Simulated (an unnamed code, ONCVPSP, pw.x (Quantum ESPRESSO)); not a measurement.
# From atom to crystal: ONCV potential for Sn

tin (Sn), optimised norm-conserving Vanderbilt (ONCV), made with ONCVPSP 4.0.1 (PBE, scalar-relativistic). Core [Kr] 4d10, reference 5s2 5p2. Waves: 5s: rc 2.10 bohr, ncon 5, nbas 8, qcut 2.8 1/bohr, 2 projectors, debl 2.1 Ha; 5p: rc 2.80 bohr, ncon 4, nbas 7, qcut 3.1 1/bohr, 2 projectors, debl 0.6 Ha; d scattering state at 0.24 Ha: rc 2.80 bohr, ncon 3, nbas 6, qcut 3.5 1/bohr, 1 projector. Local part: polynomial inside 1.70 bohr (lpopt 5, dvloc0 0 Ha). Core correction: Teter function, fcfact 1.75, rcfact 1.05.

Crystal test: bcc Sn in pw.x 7.5, no spin, 12³ k-points, Fermi–Dirac smearing 0.01 Ry, cutoffs 70/280 Ry. The reference is all-electron LAPW (unnamed code) with the same functional, mesh and smearing; V0 and B0 come from Birch–Murnaghan fits to the pressures at five volumes. Errors are pseudo minus all-electron; Δ is the rms difference of the E(V) curves that follow from these fits, minima aligned, over ±6 % about the mean V0. Mesh and smearing are coarse, so the numbers serve the comparison and aren't converged zero-temperature values; the lattice is a test structure that the element need not adopt.

All-electron: a0 = 3.809 Å (V0 = 27.63 Å³/atom), B0 = 46.7 GPa.

Task: How far does the potential miss the all-electron equation of state?

Result: mean pressure error (GPa): -1.06; a0 (Å): 3.780; a0 error (%): -0.76; B0 error (%): +5.6; Δ (meV/atom): 6.5. This is a poor potential for the solid.

```
V (Å³/atom)  P all-electron (GPa)  P pseudo (GPa)
     26.399                  2.38            1.19
     27.093                  0.96           -0.15
     27.788                 -0.26           -1.31
     28.483                 -1.32           -2.31
     29.177                 -2.23           -3.17
```

Task: At the middle volume, how do free energy and pressure move when the wave cutoff is lowered (ecutrho kept at four times it)?

Result:

```csv
cutoff (Ry),shift of F (meV/atom),shift of P (GPa)
32,+39.2,-0.04
42,+31.3,-0.24
56,+7.6,-0.21
```

The run at the middle volume (72 k-points, 6 iterations) took about 11 s on one core of a shared host (Intel(R) Xeon(R) Platinum 8488C, 96 threads, 744 GiB, load 63).
